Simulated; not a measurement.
Input

```yaml
crystal:
  lattice:
    - [-3.1570614719, 3.1563054859, 1.227551779]
    - [3.1563054859, -3.1570614719, 1.227551779]
    - [1.7615277976, 1.7615277976, -1.2289363688]
  atoms:
    - { symbol: V, position: [1.2188e-06, 0.9999987812, 1.0] }
    - { symbol: V, position: [0.7499987812, 0.2500012188, 0.5] }
hamiltonian:
  xc: pbe
  pseudopotentials:
    kind: paw_fr
    paw:
      V: "pseudopotentials/V.paw"
basis:
  ecutwfc: 420
  fft_grid_basis: typed
kpoints:
  mp_grid: { grid: [15, 15, 13], shift: [0, 0, 0] }
magnetization:
  noncollinear: true
  spin_orbit: true
scf:
  occupations: { method: fermi_dirac, width: 0.1 }
```

and its output:

```
Engine: dft, x86_64-unknown-linux-gnu
Pseudopotentials: kind: paw_fr
Pseudopotential: V, paw_fr, valence charge 13, recommended cutoff 420 eV (normal) 
Functional definition: PBE
  parameter kappa = 0.804
  parameter beta = 0.06672455060314922
  exchange = pbe_x(kappa = kappa, mu = beta*pi^2/3)
  correlation = pbe_c(beta = beta)
non-collinear run that drives no moment, with spin-orbit: no starting moment large enough to seed its density (crystal.atoms[].spin), no starting occupations that ask for one, no magnetisation constraint and no magnetic field, so the semilocal B_xc is pinned to zero
Crystal: 2 atoms, lattice volume = 27.298 Å³
Basis set: ecut = 420 eV, 539 PW (Γ)
Bands: 34, of which v1, the nominal top of the filled ones, is band 26 counted from 1 (25 counted from 0)
Symmetry: 4 space group operations + 4 with time reversal
Magnetic group: BNS 15.86 (UNI 93), of the structure as read, at distance tolerance 3.0e-5 Å
k-points: 784 of 2925
Projection manifold: j_resolved (fully-relativistic pseudo-atomic orbitals)
Non-local potential: V, projectors of the file, l = 0: 3, l = 1: 4, l = 2: 6, l = 3: 2
PAW form: soft (Blöchl's): semilocal exchange-correlation on the pseudo side does not see the compensation charge
PAW one-centre angular grid: V, 590 points (default); XC on 64 Gauss nodes
Initial density: superposition of atomic densities (chi_scale 0.1, normalization cell)
Initial wavefunctions: pseudopotential atomic-orbital guess
Functional: x = pbe(κ = 0.804, μ = 0.2195149727645171), c = pbe(β = 0.06672455060314922)
SCF iter   1: F=—  HF=-5825.347141 eV  |F-HF|=—  |Δ(HF+E_count)|=         —  Δρ=8.49e-2  dr2=1.67e0  dr2_m=0.00e0 (ungated)  ethr=3.10e-3  |M|=0.00e0 ∫|m|=0.00e0 μB  |m|>n=0.0e0 m-floor=0.0e0 τ_xc=0.0e0  β_m=0.30  ⟨swp⟩=5.0  Hψ=58621  notcnv=0
SCF iter   2: F=—  HF=-5824.962942 eV  |F-HF|=—  |Δ(HF+E_count)|=   3.84e-1  Δρ=4.65e-2  dr2=4.97e-1  dr2_m=0.00e0 (ungated)  ethr=3.10e-3  |M|=0.00e0 ∫|m|=0.00e0 μB  |m|>n=0.0e0 m-floor=0.0e0 τ_xc=0.0e0  β_m=0.45  ⟨swp⟩=2.1  Hψ=22937  notcnv=0  defer=28
SCF iter   3: F=—  HF=-5824.835166 eV  |F-HF|=—  |Δ(HF+E_count)|=   1.28e-1  Δρ=1.20e-2  dr2=1.15e-2  dr2_m=0.00e0 (ungated)  ethr=1.91e-3  |M|=0.00e0 ∫|m|=0.00e0 μB  |m|>n=0.0e0 m-floor=0.0e0 τ_xc=0.0e0  β_m=0.68  ⟨swp⟩=2.9  Hψ=25520  notcnv=0  defer=28
SCF iter   4: F=—  HF=-5824.843275 eV  |F-HF|=—  |Δ(HF+E_count)|=   8.11e-3  Δρ=1.93e-3  dr2=4.01e-4  dr2_m=0.00e0 (ungated)  ethr=4.42e-5  |M|=0.00e0 ∫|m|=0.00e0 μB  |m|>n=0.0e0 m-floor=0.0e0 τ_xc=0.0e0  β_m=0.73  ⟨swp⟩=2.0  Hψ=26856  notcnv=0  defer=16
SCF iter   5: F=—  HF=-5824.843582 eV  |F-HF|=—  |Δ(HF+E_count)|=   3.08e-4  Δρ=5.76e-4  dr2=5.66e-5  dr2_m=0.00e0 (ungated)  ethr=1.54e-6  |M|=0.00e0 ∫|m|=0.00e0 μB  |m|>n=0.0e0 m-floor=0.0e0 τ_xc=0.0e0  β_m=0.74  ⟨swp⟩=2.0  Hψ=23695  notcnv=0  defer=16
SCF iter   6: F=—  HF=-5824.843567 eV  |F-HF|=—  |Δ(HF+E_count)|=   1.52e-5  Δρ=1.57e-4  dr2=6.26e-6  dr2_m=0.00e0 (ungated)  ethr=2.18e-7  |M|=0.00e0 ∫|m|=0.00e0 μB  |m|>n=0.0e0 m-floor=0.0e0 τ_xc=0.0e0  β_m=0.69  ⟨swp⟩=2.5  Hψ=19011  notcnv=0  defer=16
SCF iter   7: F=—  HF=-5824.843566 eV  |F-HF|=—  |Δ(HF+E_count)|=   1.36e-6  Δρ=4.62e-5  dr2=2.27e-6  dr2_m=0.00e0 (ungated)  ethr=2.41e-8  |M|=0.00e0 ∫|m|=0.00e0 μB  |m|>n=0.0e0 m-floor=0.0e0 τ_xc=0.0e0  β_m=0.51  ⟨swp⟩=2.5  Hψ=24421  notcnv=0  defer=16
SCF iter   8: F=-5824.843565 eV  HF=-5824.843565 eV  |F-HF|=6.69e-9  |Δ(HF+E_count)|=   5.94e-7  Δρ=1.05e-5  dr2=2.03e-8  dr2_m=0.00e0 (ungated)  ethr=3.85e-10  |M|=0.00e0 ∫|m|=0.00e0 μB  |m|>n=0.0e0 m-floor=0.0e0 τ_xc=0.0e0  ⟨swp⟩=1.0  Hψ=33873  notcnv=0
SCF 1 converged in 8 iterations: F = -5824.843565 eV  dr2 = 2.03e-8
SCF converged after 8 iterations
Magnetization: |M| = 0.0000 μB,  M = (+0.0000, +0.0000, +0.0000) μB
Absolute magnetization: 0.0000 μB (∫|m|)
  site 0: m = (+0.0000, +0.0000, +0.0000) μB, |m| = 0.0000 μB  (R = 1.01 Å)
  site 1: m = (+0.0000, +0.0000, +0.0000) μB, |m| = 0.0000 μB  (R = 1.01 Å)
Free energy (F): -5824.843565 eV
Harris-Foulkes:  -5824.843565 eV  (|F-HF|=6.69e-9)
Internal energy: -5824.752938 eV  (E = F + TS)
E sigma→0 (E₀):  -5824.798252 eV
Entropy (-TS):   -0.090627 eV (-45.314 meV/atom)
Fermi energy:    16.436312 eV
--- Per-component energies (eV) ---
  E_band       = -295.242209
  E_kinetic    = 672.766974
  E_local      = -1818.851764  (includes V_loc(G=0)·N_el)
  E_nonlocal   = -90.736756
  E_hartree    = 834.087743
  E_xc         = -260.838795
  E_vxc        = -330.675293  (∫ρ·V_xc dr)
  E_paw        = -2225.885935  (= ΣΔE_a)
  E_vpaw       = -395.928851  (= ΣTr[D̂ρ^β])
  E_aug_tail   = 0.000514  (compensation charges beyond the density's cutoff)
  E_ewald      = -2935.294919
  E_smearing   = -0.090627  (= −TS)
  E_closure    = 0.000000  (closes the sum)
  Σ components = -5824.843565   (vs F -5824.843565, Δ=0.00e0)
```

Command:

```sh
dft run input.yaml --threads 1 --pin off --max-ram 3584MiB --backend cpu --events-out ev --progress --plain --runs-dir out
```

On 1 thread of Intel(R) Xeon(R) Platinum 8259CL CPU @ 2.50GHz (Skylake/Cascade Lake) (shared host) this took about 160 s of wall time and 140 s of CPU time.
